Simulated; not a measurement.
# rocksalt-structured LaP

Computed with an electronic-structure code (plane waves, PAW, 420 eV cutoff): PBE with spin–orbit coupling, two-component spinors, 10×10×10 k-mesh, Gaussian smearing of 0.05 eV; PAW files: the program's generated set soft_2.

```yaml
crystal:
  lattice:
    - [0.00000, 3.02615, 3.02615]
    - [3.02615, 0.00000, 3.02615]
    - [3.02615, 3.02615, 0.00000]
  atoms:
    - { symbol: La, position: [0.50000, 0.50000, 0.50000] }
    - { symbol: P, position: [0.00000, 0.00000, 0.00000] }
```

The start was a prototype's sites filled with these elements; the Crystallography Open Database holds the compound in this structure.

The run above is the reference. The same cell was run again with other input settings; several of them aren't fit for production, so the rows show the settings' effect and aren't properties of the material.

| keys changed | outcome | ΔE (meV/atom) | P (GPa) | gap on the mesh (eV) | cell moment (μB) | largest force component (eV/Å) | SCF iterations | rough core-seconds | new warnings |
| --- | --- | --- | --- | --- | --- | --- | --- | --- | --- |
| none (reference) | converged | 0.0 | 0.0 | metal | 0.00 (no moment typed) | 0.000 | – | – | – |
| scf.occupations.width: 0.05 → null; scf.occupations.method: "gaussian" → "tetrahedron" | converged | 0.2 | 0.0 | metal | 0.00 (no moment typed) | 0.000 | 7 | 20 | band table not solved further; tetrahedron derivatives may miss energy slope |
| basis.ecutwfc: 420 → "500 eV" | converged | -0.3 | 0.0 | metal | 0.00 (no moment typed) | 0.000 | 7 | 50 | – |
| hamiltonian.xc: "pbe" → "revpbe" | converged | – | 1.2 | metal | 0.00 (no moment typed) | 0.000 | 6 | 18 | – |
| scf.convergence.dr2_threshold: 0.0001; scf.mixing.preconditioner: "kerker_dos"; basis.ecutrho_ratio: 4 → 8 | converged | 0.0 | 0.0 | metal | 0.00 (no moment typed) | 0.000 | 5 | 40 | force scf threshold loose; stress scf threshold loose |
| scf.n_extra_bands: 16; basis.xc_grid: 2; accuracy: "medium" | converged | 0.0 | 0.0 | metal | 0.00 (no moment typed) | 0.000 | 7 | 20 | – |

These changes also left energy (to 0.1 meV/atom), pressure, gap, moment and forces as in the reference: scf.lower_state_search: "light".

ΔE is the energy with the smearing extrapolated to zero. It is left out where the change alters the Hamiltonian or the spin treatment. The varied runs start from atomic densities (corrected by the program's trained start where that serves), with the default search for lower states unless a row changes it.

Q: What happens with these changes: accuracy: "low"; hamiltonian.dispersion: "d3bjatm"; scf.occupations.method: "gaussian" → "cold"; scf.occupations.width: 0.05 → 0.3?

A: outcome converged, P (GPa) -2.2, gap on the mesh (eV) metal, cell moment (μB) 0.00 (no moment typed), largest force component (eV/Å) 0.000, SCF iterations 7, rough core-seconds 19.

The pair part of a dispersion correction pulls inward (a three-body part mostly pushes out), and in metals and ionic crystals with large ions it often overbinds.

1 further run (cut off, refused for memory, with changed atoms or starts, or in doubt) is left out.

Hardware used for the timed run behind this: 4 threads of AMD EPYC (Zen 3). The host was shared with other jobs. The program was a development build.
